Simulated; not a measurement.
Method: DFT PBE, scalar-relativistic, plane waves, PAW. All cells share a 420 eV cutoff and Γ-centred k meshes spaced at most about 0.3 Å⁻¹ (2π included). No spin polarisation in the final relaxations.

These are static total energies at zero pressure. All come from trial cells, and lower structures may exist.

Problem. Which of these relaxed structures of Te2Pb3Se is the lowest in energy?
A.

Space group P-3m1 (No. 164). a = 4.560 Å, b = 4.560 Å, c = 11.172 Å, α = 90.00°, β = 90.00°, γ = 120.00°
```json
{"atom": "Te", "site": "2d", "symmetry": "3m.", "x": "0.3333", "y": "0.6667", "z": "0.6734"}
{"atom": "Pb", "site": "2d", "symmetry": "3m.", "x": "0.6667", "y": "0.3333", "z": "0.8473"}
{"atom": "Pb", "site": "1b", "symmetry": "-3m.", "x": "0.0000", "y": "0.0000", "z": "0.5000"}
{"atom": "Se", "site": "1a", "symmetry": "-3m.", "x": "0.0000", "y": "0.0000", "z": "0.0000"}
```

B.

Space group Imm2 (No. 44). a = 4.562 Å, b = 19.332 Å, c = 4.629 Å, α = 90.00°, β = 90.00°, γ = 90.00°
```
atom  site  symmetry       x       y       z
  Te    4d       m.. 0.5000  0.1682  0.4868
  Pb    4d       m.. 0.5000  0.3390  0.5013
  Pb    2b       mm2  0.5000  0.0000  0.5487
  Se    2a       mm2  0.0000  0.0000  0.9720
```

Solution. A. It has Te and Se ordered on rock salt sites, space group P-3m1 (No. 164); the next, B, with Te and Se ordered on rock salt sites, space group Imm2 (No. 44), lies 10 meV/atom higher. Counting Se or Te atoms around Pb (for each partner element, those within 1.25 times its shortest distance or 1.15 times the sum of covalent radii, where it is the nearest in units of that sum or under 1.3; a plus sign parts groups by distance over the sum of covalent radii; a slash parts the counts of unlike sites), the lowest has Pb 6 and the next has Pb 4+2/6.

These runs have no spin–orbit coupling, which can matter for Pb and Te. Cells relaxed within their symmetry can be saddle points. Some candidate types were left out of the draw beforehand, so a known form may be missing.

Timing: of two of the runs behind this (PBE cell relaxation; inputs of 6 atoms), the shorter took 26 s of wall time and the longer 4.6 min, on one thread of AMD EPYC 9R45 (Zen 5). Launch command: `dft run input.yaml --threads 1 --pin off --max-ram 2560MiB --backend cpu --events-out ev --progress --plain --runs-dir out`. The hosts were shared, and the program was a development build.
